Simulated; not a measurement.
A trial cell of BeZn3Te4, before relaxation:

```
Be Zn Te
1.0
     5.74374    0.00000    0.00000
     0.00000    5.74374    0.00000
     0.00000    0.00000    5.74374
Be Zn Te
1 3 4
Direct
  0.00000 0.00000 0.00000
  0.00000 0.50000 0.50000
  0.50000 0.00000 0.50000
  0.50000 0.50000 0.00000
  0.75000 0.75000 0.25000
  0.75000 0.25000 0.75000
  0.25000 0.75000 0.75000
  0.25000 0.25000 0.25000
```

Theory: DFT PBE, scalar-relativistic, plane waves, PAW. Cutoff 420 eV, Gaussian smearing, Γ-centred meshes. Cell and atoms relax first on a coarse mesh and then on a converged one. In between, the cell is made exact in the group found at 0.06 Å. The steps can't lower the symmetry of their start. No spin polarisation.

A guess keeps its type if space group and coordination stay and the shape of the cell changes little (axis ratios within about 15 %, angles within 6°); the volume may change.

Task: Does this structure survive the relaxation?

Result: It keeps its type. The symmetry stays P-43m (No. 215). The volume per atom grows by 16.8 %, from 23.7 to 27.7 Å³. The shortest distance goes from 2.49 Å (Be–Te and Zn–Te) to 2.49 Å (Be–Te). Counting neighbours within 15 % of an atom's shortest distance, the start has Be 4, Te 4, Zn 4 and the end Be 4, Te 4, Zn 4.

The zero of energy is the elements' standard structures at the same level; no fitted shifts are applied.

Task: At what energy does it end?

Result: −0.427 eV/atom. It lies below the elements, which doesn't yet make it stable against other compounds or structures.

The last run used a 6×6×6 mesh for its 8-atom cell and Gaussian smearing of 0.02 eV. These runs have no spin–orbit coupling, which can matter for Te. The reference form of Te is held partly by dispersion forces, which this level lacks. A structure relaxed within its symmetry needn't be a true minimum.

Wall time of the runs with 8 atoms in the input, where recorded: PBE single point, 18 s; PBE cell relaxation (2 runs), 1.8 to 1.9 min each. They ran on one thread of Intel Xeon at 2.5 GHz (Skylake/Cascade Lake). Launch command: `dft run input.yaml --threads 1 --pin off --max-ram 2560MiB --backend cpu --events-out ev --progress --plain --runs-dir out`. This isn't a like-for-like benchmark. The hosts were shared, and the program was a development build.
